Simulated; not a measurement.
## Relaxing hafnium (omega (AlB2-type))

Level of theory: DFT, LDA (PW92), plane waves (420 eV) with PAW, scalar-relativistic. The PAW files were generated under PBE, with cores re-solved for the functional.

k-point mesh 7×7×10, Fermi-Dirac smearing 0.1 eV, no spin polarisation. Cell and atoms relax.

Starting structure:

```yaml
crystal:
  lattice:
    - [5.0195555627, 0.0, 0.0]
    - [-2.5097777813, 4.347062633, 0.0]
    - [0.0, 0.0, 3.0769875599]
  atoms:
    - { symbol: Hf, position: [0.0, 0.0, 0.0] }
    - { symbol: Hf, position: [0.3333333333, 0.6666666667, 0.5] }
    - { symbol: Hf, position: [0.6666666667, 0.3333333333, 0.5] }
hamiltonian:
  xc: lda
  pseudopotentials:
    kind: paw
    paw:
      Hf: "pseudopotentials/Hf.paw"
basis:
  ecutwfc: 420
  fft_grid_basis: typed
kpoints:
  mp_grid: { grid: [7, 7, 10], shift: [0, 0, 0] }
magnetization:
  spin_polarized: false
scf:
  occupations: { method: fermi_dirac, width: 0.1 }
relax:
  max_steps: 60
  f_tol: 0.01
  cell: {}
```

Problem. The pressure at the start is -8.5 GPa. By how much does the volume change?

Solution. From 22.38 to 20.63 Å³ per atom, -7.8 %. The final cell has a = 4.858 Å, c = 3.028 Å (c/a = 0.623).

Problem. How much energy does the relaxation gain?

Solution. 52.0 meV per atom.

The run behind this (3 atoms in its input) took 25 s of wall time on 2 threads of Arm Neoverse V1. The host was shared with other jobs. The program was a development build.
